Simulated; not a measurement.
# zincblende-structured CaS

The computed numbers are results of PBEsol, scalar-relativistic (no spin polarisation) in a plane-wave PAW code at 420 eV, 8×8×8 k-mesh, Gaussian smearing of 0.05 eV. The datasets are the program's generated set soft_2.

```
Ca S
1.0
     0.00000    3.11438    3.11438
     3.11438    0.00000    3.11438
     3.11438    3.11438    0.00000
Ca S
1 1
Direct
  0.00000 0.00000 0.00000
  0.25000 0.25000 0.25000
```

The start was a prototype's sites filled with these elements. The Crystallography Open Database lists the compound in space group Fm-3m (rock salt), so this is a trial structure.

Path: Γ–X–U | K–Γ–L–W–X, with Γ = (0.000, 0.000, 0.000), X = (-0.500, -0.500, 0.000), U = (-0.375, -0.375, 0.250), K = (-0.375, 0.000, 0.375), L = (0.000, 0.000, 0.500), W = (-0.500, -0.250, 0.250) in reciprocal vectors of the calculation's cell.

Q: Is it a metal or an insulator, and if it has a gap, where are the band edges on this path?

A: An insulator with a gap of 3.59 eV on the path, the valence band topping between X and U and the conduction band bottoming at Γ; the smallest direct gap is 3.73 eV.

Bands as a text map, energy in eV from the Fermi level (dashes), each leg drawn with the same width:
```
  2.86 |   *             *  *              *            
  2.57 |  * *                     *         *           
  2.29 |     *        ***    *   *           ****       
  2.00 | *    ********                           *******
  1.71 |*                     ***                       
  1.43 |                                                
  1.14 |                                                
  0.86 |                                                
  0.57 |                                                
  0.29 |                                                
  0.00 |------------------------------------------------
 -0.29 |                                                
 -0.57 |                                                
 -0.86 |                                                
 -1.14 |                                                
 -1.43 |                                                
 -1.71 |     ***************         *******************
 -2.00 |*****     ****     **********    **       ***   
 -2.29 |  *           *****  *    *        ***  **      
 -2.57 |   *            *****      *        ******      
 -2.86 |    **     *****            ********      ***   
 -3.14 |      *****                                  ***
 -3.43 |                                                
 -3.71 |                                                
 -4.00 |                                                
 -4.29 |                                                
 -4.57 |                                                
 -4.86 |                                                
        Γ      X      UK       Γ       L       W       X
```

Formal charges Ca²⁺, S²⁻ balance and leave closed shells on every ion, so a band insulator is expected, and the gap is 3.59 eV.

Kohn–Sham gaps of semilocal functionals lie under measured ones, often by a third or more.

Run time: the PBEsol single point behind this (2 atoms in its input) took 5.7 s (wall time) on 4 threads (processor not recorded). Launch command: `dft run input.yaml --threads 4 --pin off --max-ram 4096MiB --backend cpu --events-out ev --progress --plain --runs-dir out`. The program was a development build.
